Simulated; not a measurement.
**Formation energy of RbLaS2 in the NaFeO2-type structure**

Level of theory: DFT, PBE, scalar-relativistic, no spin polarisation; plane waves to 420 eV with PAW datasets, Γ-centred 10×10×10 mesh, 0.05 eV Gaussian smearing; PAW files: the program's generated set soft_2.

The start was a prototype's sites filled with these elements; the Crystallography Open Database holds the compound in this structure.

The structure is trigonal, space group R-3m (No. 166). Conventional cell: a = 4.328 Å, b = 4.328 Å, c = 23.049 Å, α = 90.00°, β = 90.00°, γ = 120.00°. Rb (site symmetry -3m) is surrounded by 6 S at 3.41 Å. La (site symmetry -3m) has 6 S at 2.92 Å as nearest neighbours. S (site symmetry 3m) has 3 La at 2.92 Å as nearest neighbours. (Neighbours are counted to 15 % beyond the shortest distance.)

The elements were computed in their standard states with the same datasets, cutoff and functional. Absolute energies hang on the potentials; compare differences alone.

Energy of the relaxed cell (4 atoms, smearing extrapolated to zero): -11329.197 eV. Elements, in eV/atom: Rb -3267.346, La -6250.096, S -902.059.

Question: What is the formation energy?

Answer: [-11329.197 − (1 × -3267.346 + 1 × -6250.096 + 2 × -902.059)] / 4 = -1.91 eV/atom, or -184 kJ per mole of atoms.

The value is for 0 K, without zero-point energy. Uncorrected semilocal values for oxides, chalcogenides and halides often miss by tenths of an eV an atom. A negative value shows stability against the elements alone, not against other compounds or structures.

Bader charges against formal ones: Rb +0.79 (+1), La +1.85 (+3), S −1.32 (−2). The cations give up 66 % of the formal charge; Bader charges stay under formal ones because the anions' density reaches into the cations' basins.

Formal charges Rb⁺, La³⁺, S²⁻ balance and leave closed shells on every ion, so a band insulator is expected, and the gap is 2.68 eV.

Semilocal functionals underestimate band gaps, commonly by a third or more. No spin–orbit coupling, a notable omission for heavy elements.

The PBE single point behind this (4 atoms in its input) took 55 s of wall time on 2 threads of Arm Neoverse V1, with a peak memory of 0.99 GiB. The command was `dft run input.yaml --threads 2 --pin off --max-ram 2662MiB --backend cpu --events-out ev --progress --plain --runs-dir out`. The host was shared, and the program was a development build.
